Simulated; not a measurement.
Crystal: BIr.

```
B Ir
1.0
     2.73593    0.00000    0.00000
     0.00000    2.73593    0.00000
     0.00000    0.00000    2.73593
B Ir
1 1
Direct
  0.50000 0.50000 0.50000
  0.00000 0.00000 0.00000
```

The cell was built by a generator and needn't be a form met in nature.

```yaml
Program: an electronic-structure code
Task: relaxation of cell and atoms
Functional: PBEsol
Potentials_or_basis: built-in PAW
Cutoff: "420 eV (not typed: the program's choice for these potentials)"
k_mesh: 10 × 10 × 10
Occupations: fermi-dirac, width 0.05 eV
Spin: no spin polarisation
```

At the start: volume 10.24 Å³/atom.

Q: How do energy, volume and symmetry change on relaxing?

A: It ends after 5 steps and the volume is 10.00 Å³/atom (-2.4 %); space group Pm-3m (No. 221, to 0.05 Å).

Step by step:
| step | energy change (eV) | largest force (eV/Å) | volume (Å³) |
| --- | --- | --- | --- |
| 1 | 0.0000 | 0.0000 | 20.48 |
| 2 | -0.0086 | 0.0000 | 19.70 |
| 3 | -0.0134 | 0.0000 | 20.01 |
| 4 | -0.0134 | 0.0000 | 19.99 |
| 5 | -0.0130 | 0.0000 | 19.99 |

Final structure:
```yaml
crystal:
  lattice:
    - [2.71409, 0.00000, 0.00000]
    - [0.00000, 2.71409, 0.00000]
    - [0.00000, 0.00000, 2.71409]
  atoms:
    - { symbol: B, position: [0.50000, 0.50000, 0.50000] }
    - { symbol: Ir, position: [0.00000, 0.00000, 0.00000] }
```

Caveat: the plane-wave basis is chosen anew once the cell has moved, so the energies of steps on either side of that aren't comparable; the PAW data sets come from PBE, with cores solved anew for the run's functional, which leaves a small shift of forces and pressure.

Time and hardware: the PBEsol cell relaxation behind this (2 atoms in its input) took 2.9 s on 2 threads of Arm Neoverse V2, with a peak memory of 0.3 GiB. Launch command: `dft run input.yaml --threads 2 --pin off --max-ram 5632MiB --backend cpu --events-out ev --progress --plain --runs-dir out`. The host was shared, and the program was a development build.
